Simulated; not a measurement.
Theory: DFT PBE, scalar-relativistic, plane waves, PAW. All cells share a 420 eV cutoff and Γ-centred k meshes spaced at most about 0.3 Å⁻¹ (about 0.25 or finer for metals, 2π included). No spin polarisation.

These are static total energies at zero pressure.

Question: Which of these relaxed structures of Si3F is the lowest in energy?
1. Space group P4/mmm (No. 123), tetragonal, a = 4.598 Å, c = 2.658 Å. Si on a site of symmetry mmm has 4 F at 2.66 Å, 6 Si at 2.66 Å and 4 Si at 3.25 Å; Si on a site of symmetry 4/mmm is surrounded by 10 Si at 2.66 Å and 4 F at 3.25 Å; around F lie 8 Si at 2.66 Å, 2 F at 2.66 Å and 4 Si at 3.25 Å (long against covalent radii, as for large ions).
2. Space group Fm-3m (No. 225), cubic, a = 5.987 Å. Si on a site of symmetry m-3m has 8 Si at 2.59 Å and 6 F at 2.99 Å; around Si on a site of symmetry -43m lie 4 F at 2.59 Å, 4 Si at 2.59 Å and 6 Si at 2.99 Å; around F lie 8 Si at 2.59 Å and 6 Si at 2.99 Å (long against covalent radii, as for large ions).
3. Space group Pm-3m (No. 221), cubic, a = 3.833 Å. Si has 4 F at 2.71 Å and 8 Si at 2.71 Å; around F lie 12 Si at 2.71 Å (long against covalent radii, as for large ions).

Answer: 2. The next of these, cell 1, lies 176 meV/atom higher. Forms: cell 2 BiF3 (D0_3) type, Fm-3m; cell 1 P4/mmm; cell 3 Pm-3m. Counting Si atoms around F (those within 1.25 times the shortest such distance or 1.15 times the sum of covalent radii, 1.27 where that leaves under three; a plus sign parts nearer from farther groups; the shortest distance is added where it exceeds 1.18 times the sum of covalent radii): cell 2 has F 8+6 from 2.6 Å; cell 1 has F 8+4 from 2.7 Å; cell 3 has F 12 from 2.7 Å. All come from invented guesses.

In Fm-3m, P4/mmm, Pm-3m an odd number of electrons in the primitive cell allows no gap without spin; a larger cell or a magnetic state could open one. Cells relaxed within their symmetry can be saddle points. Some candidate types were left out of the draw beforehand, so a known form may be missing.
